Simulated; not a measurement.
A crystal relaxed with r2SCAN in a PAW code has space group Pm (No. 6) and a = 5.814 Å, b = 3.667 Å, c = 6.401 Å, β = 90.6°.

```csv
atom,site,x,y,z
In,1a,0.0037,0.0000,0.3246
In,1b,0.9999,0.5000,0.8422
In,1b,0.5104,0.5000,0.1660
La,1a,0.5082,0.0000,0.6658
Xx,1a,0.6317,0.0000,0.3111
Xx,1b,0.6320,0.5000,0.8560
Xx,1b,0.1315,0.5000,0.1691
Xx,1a,0.0826,0.0000,0.6652
```

With r2SCAN the valence top lies at E and the conduction bottom at Γ, 0.19 eV higher; the smallest vertical gap, at Γ, is 0.66 eV. PBE gives no gap: the lowest nominally empty band dips 0.04 eV below the top of the last filled one (its bottom at Γ, the top at E), so the cell is a metal or semimetal at this level. Meshes: r2SCAN 4×8×4, PBE 4×8×4.

**Question.** Which element is Xx?
A. N
B. As
C. P
D. Sb

**Answer.** A. Xx is N: an ordered 8-atom cell of LaIn3N4 on the wurtzite lattice (Pm). In has 4 N at 2.16–2.22 Å; In has 4 N at 2.14–2.22 Å; In has 4 N at 2.11–2.20 Å; La has 4 N at 2.31–2.47 Å; N has 3 In at 2.16–2.17 Å and 1 La at 2.39 Å; N has 2 In at 2.11–2.14 Å and 2 La at 2.31 Å; N has 4 In at 2.20–2.22 Å; N has 3 In at 2.21–2.22 Å and 1 La at 2.47 Å.

No spin polarisation. The prototype was imposed, so other structures may be more stable.

Spin-orbit coupling is left out, which matters wherever the heavy atoms make up the band edges.

Wall-clock times with 8 atoms in the input: PBE band structure, 24 s; r2SCAN single point, 31 s; PBE relaxation, 79 s; r2SCAN relaxation, 95 s. They ran on 2 threads of AMD EPYC 7R13 (Zen 3). The times give a sense of scale, and aren't a controlled comparison. The hosts were shared, so the times are rough. The program was a development build.
